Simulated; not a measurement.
This guess for BaB6 is about to be relaxed.

```
Ba B
1.0
     4.91709    0.00000    0.00000
    -2.45854    4.25832    0.00000
     0.00000    0.00000    4.54327
Ba B
1 6
Direct
  0.00000 0.00000 0.00000
  0.33300 0.00000 0.25000
  0.00000 0.33300 0.25000
  0.66700 0.66700 0.25000
  0.00000 0.66700 0.75000
  0.66700 0.00000 0.75000
  0.33300 0.33300 0.75000
```

Method: DFT PBE, scalar-relativistic, plane waves, PAW. Cutoff 420 eV, Gaussian smearing, Γ-centred meshes. Cell and atoms relax first on a coarse mesh and then on a finer one. In between, the cell is made exact in the group found at 0.06 Å. In metals the finer mesh still leaves noise of several meV/atom or more. The steps can't lower the symmetry of their start. No spin polarisation.

A guess keeps its type if space group and coordination stay and the shape of the cell changes little (axis ratios within about 15 %, angles within 6°); the volume may change.

Problem. Will the relaxed cell still be of the starting type?

Solution. It doesn't keep its type. The symmetry goes from P-31m (No. 162) to P6/mmm (No. 191). The volume per atom grows by 3.8 %, from 13.6 to 14.1 Å³. The shortest distance goes from 1.99 Å (Ba–B) to 1.71 Å (B–B). Counting neighbours within 15 % of an atom's shortest distance, the start has B 1, Ba 6 and the end B 4, Ba 18. In detail, at the end Ba is surrounded by 12 B at 3.09 Å and 6 Ba at 3.43 Å; around B lie 4 B at 1.71 Å, 4 B at 2.97 Å and 2 Ba at 3.09 Å.

```cif
data_structure
_symmetry_space_group_name_H-M 'P6/mmm'
_symmetry_Int_Tables_number 191
_cell_length_a 3.4285
_cell_length_b 3.4285
_cell_length_c 9.7032
_cell_angle_alpha 90.000
_cell_angle_beta 90.000
_cell_angle_gamma 120.000
_cell_volume 98.78
loop_
_atom_site_label
_atom_site_type_symbol
_atom_site_symmetry_multiplicity
_atom_site_Wyckoff_symbol
_atom_site_fract_x
_atom_site_fract_y
_atom_site_fract_z
_atom_site_occupancy
Ba1 Ba 1 a 0.00000 0.00000 0.00000 1
B1 B 6 i 0.50000 0.00000 0.26522 1
```

The last run used a 12×12×4 mesh (in the run's order of axes) for its 7-atom cell and Gaussian smearing of 0.10 eV. No dispersion correction is applied, so the spacing and binding between layers, chains or molecules are poorly described. A structure relaxed within its symmetry needn't be a true minimum.

Wall time of the runs with 7 atoms in the input, where recorded: PBE single point, 2.8 s; PBE cell relaxation (3 runs), 14 s to 3.6 min each. They ran on one thread of Arm Neoverse V2. Launch command: `dft run input.yaml --threads 1 --pin off --max-ram 2048MiB --backend cpu --events-out ev --progress --plain --runs-dir out`. This isn't a like-for-like benchmark. The hosts were shared, and the program was a development build.
